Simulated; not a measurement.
## TiSe2 (CdI2-type structure)

Level of theory: DFT, PBE, scalar-relativistic, no spin polarisation; plane waves to 420 eV with PAW datasets, 8×8×2 k-mesh, Gaussian smearing of 0.05 eV. The datasets are the program's generated set soft_2.

```cif
data_structure
_symmetry_space_group_name_H-M 'P 1'
_symmetry_Int_Tables_number 1
_cell_length_a 3.5447
_cell_length_b 3.5447
_cell_length_c 13.4221
_cell_angle_alpha 90.000
_cell_angle_beta 90.000
_cell_angle_gamma 120.000
_cell_volume 146.05
loop_
_atom_site_label
_atom_site_type_symbol
_atom_site_fract_x
_atom_site_fract_y
_atom_site_fract_z
_atom_site_occupancy
Ti1 Ti 0.00000 0.00000 0.00000 1
Se1 Se 0.33333 0.66667 0.11511 1
Se2 Se 0.66667 0.33333 0.38489 1
Ti2 Ti 0.00000 0.00000 0.50000 1
Se3 Se 0.33333 0.66667 0.61511 1
Se4 Se 0.66667 0.33333 0.88489 1
```

The compound is reported in the structure type of the start.

The cell above (space group P-3m1 at a tolerance of 0.05 Å) comes from a relaxation within its symmetry on a finer mesh. All atoms were then moved at random (spread 0.15 Å) and the cell was relaxed without symmetry.

Q: What does it relax into?

A: Nothing lower is found: the energy ends within 0.1 meV/atom of the undisturbed cell, though at a tolerance of 0.05 Å the end reads as C2/m, so the landscape is flat or the relaxation stopped short. The test covers only distortions that fit this cell.

```csv
"step (a selection, trial steps included)",E − E(end) (meV/atom)
1,260.2
2,47.6
3,1.0
4,0.3
5,0.2
6,0.0
7,0.0
```

The structure is built of weakly bound layers, and this functional has no dispersion term, so their spacing and all that hangs on it (volume, the soft elastic constants, low modes, dielectric constants) are poorly given. The k-mesh is coarse, so small energy differences aren't converged.

Wall-clock times with 6 atoms in the input, where recorded: PBE single point, 2.9 s; PBE cell relaxation, 2.8 min. They ran on 2 threads of Arm Neoverse V2. Launch command: `dft run input.yaml --threads 2 --pin off --max-ram 2662MiB --backend cpu --events-out ev --progress --plain --runs-dir out`. Each time covers all that its run computed. The hosts were shared, and the program was a development build.
